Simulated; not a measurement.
All numbers below come from DFT PBE, scalar-relativistic, plane waves, PAW. Cutoff 420 eV, Γ-centred meshes of about 0.25 Å⁻¹ or finer for metals and 0.3 Å⁻¹ for insulators (2π included), Gaussian smearing. No spin polarisation.

All energies are static (0 K, no zero-point motion).

Two relaxed structures of Be2Re2Ge3P2:

A.

```yaml
crystal:
  lattice:
    - [3.01976, 0.00000, 0.00000]
    - [-1.50988, 2.61519, 0.00000]
    - [0.00000, 0.00000, 16.59941]
  atoms:
    - { symbol: Be, position: [0.33333, 0.66667, 0.60539] }
    - { symbol: Be, position: [0.66667, 0.33333, 0.39461] }
    - { symbol: Re, position: [0.33333, 0.66667, 0.93299] }
    - { symbol: Re, position: [0.66667, 0.33333, 0.06701] }
    - { symbol: Ge, position: [0.33333, 0.66667, 0.29104] }
    - { symbol: Ge, position: [0.66667, 0.33333, 0.70896] }
    - { symbol: Ge, position: [0.00000, 0.00000, 0.50000] }
    - { symbol: P, position: [0.00000, 0.00000, 0.16516] }
    - { symbol: P, position: [0.00000, 0.00000, 0.83484] }
```

B.

```yaml
crystal:
  lattice:
    - [4.25359, 0.00000, 0.00000]
    - [0.00000, 4.25359, 0.00000]
    - [0.00000, 0.00000, 7.93509]
  atoms:
    - { symbol: Be, position: [0.00000, 0.50000, 0.97938] }
    - { symbol: Be, position: [0.50000, 0.00000, 0.97938] }
    - { symbol: Re, position: [0.00000, 0.50000, 0.69104] }
    - { symbol: Re, position: [0.50000, 0.00000, 0.69104] }
    - { symbol: Ge, position: [0.00000, 0.50000, 0.26107] }
    - { symbol: Ge, position: [0.50000, 0.00000, 0.26107] }
    - { symbol: Ge, position: [0.00000, 0.00000, 0.46477] }
    - { symbol: P, position: [0.00000, 0.00000, 0.84676] }
    - { symbol: P, position: [0.50000, 0.50000, 0.55334] }
```

**Question.** Which is lower in energy, and by how much?

**Answer.** A is lower, by 58 meV/atom. A has space group P-3m1 (No. 164), 14.6 Å³/atom and no gap on its mesh; B has space group P4mm (No. 99), 16.0 Å³/atom and no gap. Counting Be, Ge or Re atoms around P (for each partner element, those within 1.25 times its shortest distance or 1.15 times the sum of covalent radii, where it is the nearest in units of that sum or under 1.3; a plus sign parts groups by distance over the sum of covalent radii; a slash parts the counts of unlike sites), A has P 3+3 and B has P 4/4+4. The denser one is the lower, and pressure would at first widen the difference. Even the lower one lies +0.25 eV/atom against the reference forms of the elements (uncorrected), so neither is stable at this level. In A, Be is surrounded by 6 Ge at 2.45–2.47 Å and 6 Be at 3.02 Å; around Re lie 3 P at 2.39 Å, 3 Re at 2.83 Å and 6 Re at 3.02 Å; Ge on a site of symmetry 3m has 3 Be at 2.45 Å, 3 P at 2.72 Å and 6 Ge at 3.02 Å; P is surrounded by 3 Re at 2.39 Å, 3 Ge at 2.72 Å and 6 P at 3.02 Å; 1 more site not described. In B, Be is surrounded by 1 Ge at 2.24 Å, 1 Re at 2.29 Å and 2 P at 2.37 Å; around Re lie 1 Be at 2.29 Å, 4 P at 2.39–2.46 Å, 2 Ge at 2.78 Å and 4 Re at 3.01 Å; Ge on a site of symmetry 2mm has 1 Be at 2.24 Å and 2 Ge at 2.67 Å; P on its first site has 4 Be at 2.37 Å, 4 Re at 2.46 Å and 1 Ge at 3.03 Å; 2 more sites not described. Both come from trial cells of a structure search, whose lowest cell (P-3m1, 14.2 Å³/atom) lies 45 meV/atom below the lower of the two.

These runs have no spin–orbit coupling, which can matter for Re. Trial moments fell under 0.15 μB along the way in P-3m1 and P4mm; another start might hold them. Cells relaxed within their symmetry can be saddle points. Some candidate types were left out of the draw beforehand, so a known form may be missing.

Wall-clock times with 9 atoms in the input, where recorded: PBE single point (2 runs), 11 to 25 s each; PBE cell relaxation (3 runs), 92 s to 3.6 min each. They ran on one thread of Arm Neoverse V2. Launch command: `dft run input.yaml --threads 1 --pin off --max-ram 2560MiB --backend cpu --events-out ev --progress --plain --runs-dir out`. The times give a sense of scale, and aren't a controlled comparison. The hosts were shared, so the times are rough. The program was a development build.
